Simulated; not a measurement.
BaNa2: from a trial structure to a relaxed crystal

Method: DFT PBE, scalar-relativistic, plane waves, PAW. Cutoff 420 eV, Γ-centred k mesh, Gaussian smearing, no spin polarisation in the final step.

The start puts BaNa2 on the sites of a reported ThCu2 cell (P6/mmm, No. 191), with Ba in place of Th, Na in place of Cu, at a guessed volume.

```yaml
crystal:
  lattice:
    - [5.66867, 0.00000, 0.00000]
    - [-2.83434, 4.90922, 0.00000]
    - [0.00000, 0.00000, 4.47527]
  atoms:
    - { symbol: Na, position: [0.33333, 0.66667, 0.50000] }
    - { symbol: Na, position: [0.66667, 0.33333, 0.50000] }
    - { symbol: Ba, position: [0.00000, 0.00000, 0.00000] }
```

Cell and atoms relax at zero pressure; the relaxation can't lower the symmetry of the start.

Formation energies are uncorrected and refer to the elements' standard structures at the same level.

(1) What does it relax into?

(2) What are its volume, energy, density and gap?

## Answers

(1) It keeps P6/mmm (No. 191). Conventional cell: a = 6.071 Å, c = 4.455 Å. Na has 3 Na at 3.51 Å, 6 Ba at 4.15 Å and 2 Na at 4.45 Å; around Ba lie 12 Na at 4.15 Å and 2 Ba at 4.45 Å.

```
Na Ba
1.0
     6.07133    0.00000    0.00000
    -3.03567    5.25793    0.00000
     0.00000    0.00000    4.45497
Na Ba
2 1
Direct
  0.33333 0.66667 0.50000
  0.66667 0.33333 0.50000
  0.00000 0.00000 0.00000
```

(2) The volume per atom is 47.40 Å³. The density is 2.14 g/cm³, the energy over the elements is 0.01 eV/atom and the gap on the 12×12×10 mesh is 0 eV (a metal).

The final run used a 12×12×10 mesh on its 3-atom cell and 0.10 eV smearing. For metals, differences of a few meV/atom aren't resolved. Symmetry constrained the relaxation, so the result can be a saddle point.

Cost: 3 runs of about 2.1 core-minutes in all, on Intel Xeon Platinum 8488C (Sapphire Rapids) (shared hosts).